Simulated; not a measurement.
All numbers below come from DFT PBE, scalar-relativistic, plane waves, PAW. Cutoff 420 eV, Γ-centred meshes of about 0.25 Å⁻¹ or finer for metals and 0.3 Å⁻¹ for insulators (2π included), Gaussian smearing. Collinear spin where magnetic atoms keep a moment.

All energies are static (0 K, no zero-point motion).

Compare these two cells of Ba4Nb, each relaxed at this level.

A. (no moments)

```
CELL_PARAMETERS angstrom
6.31605 0.00000 0.00000
0.00000 6.31605 0.00000
0.00000 0.00000 6.31605
ATOMIC_POSITIONS crystal
Ba 0.00000 0.50000 0.50000
Ba 0.50000 0.00000 0.50000
Ba 0.50000 0.50000 0.00000
Ba 0.00000 0.00000 0.00000
Nb 0.50000 0.50000 0.50000
```

B. (ferromagnetic moments up to 1.5 μB)

```
CELL_PARAMETERS angstrom
5.28903 -6.19077 0.00000
5.28903 6.19077 0.00000
0.00000 0.00000 4.08993
ATOMIC_POSITIONS crystal
Ba 0.78893 0.21107 0.50000
Ba 0.21107 0.78893 0.50000
Ba 0.29543 0.29543 0.00000
Ba 0.70457 0.70457 0.00000
Nb 0.00000 0.00000 0.00000
```

Question: Which is lower in energy, and by how much?

Answer: They are level within the accuracy (3 meV/atom apart, with A the lower in these runs). A has space group Pm-3m (No. 221), 50.4 Å³/atom and no gap on its mesh; B has space group Cmmm (No. 65), 53.6 Å³/atom and no gap. Counting all near atoms (those within 1.25 times the shortest distance at each site; a plus sign parts nearer from farther groups; a slash parts the counts of unlike sites), A has Ba 2/12+8, Nb 6 and B has Ba 1/2+2, Nb 6. Their magnetic states differ too. Even the lower one lies +0.64 eV/atom against the reference forms of the elements (uncorrected), so neither is stable at this level. In A, Ba on a site of symmetry 4/mmm is surrounded by 2 Nb at 3.16 Å and 12 Ba at 4.47 Å; Ba on a site of symmetry m-3m is surrounded by 12 Ba at 4.47 Å; Nb is surrounded by 6 Ba at 3.16 Å. In B, Ba on a site of symmetry m2m has 2 Nb at 3.32 Å, 2 Ba at 4.09 Å and 8 Ba at 4.56–4.65 Å; Ba on a site of symmetry 2mm has 1 Nb at 3.13 Å and 11 Ba at 4.09–4.65 Å; around Nb lie 2 Ba at 3.13 Å, 4 Ba at 3.32 Å and 2 Nb at 4.09 Å. Both come from trial cells of a structure search, whose lowest cell (I4/mmm, 50.7 Å³/atom) lies 26 meV/atom below the lower of the two.

For metals, differences of a few meV/atom aren't resolved. The magnetic state reached may not be the lowest. Trial moments fell under 0.15 μB along the way in Pm-3m; another start might hold them. With atoms moved at random, A came back. B had no clear such test and can be a saddle point. Some types were kept out of the candidates beforehand, so the set may lack a known form.

Wall time of the runs with 5 atoms in the input, where recorded: PBE single point, 24 s; PBE cell relaxation (3 runs), 3.3 to 7.7 min each. They ran on one thread of Intel Xeon Platinum 8259CL (Skylake/Cascade Lake). Launch command: `dft run input.yaml --threads 1 --pin off --max-ram 2560MiB --backend cpu --events-out ev --progress --plain --runs-dir out`. The times give a sense of scale, and aren't a controlled comparison. The hosts were shared with other jobs. The program was a development build.
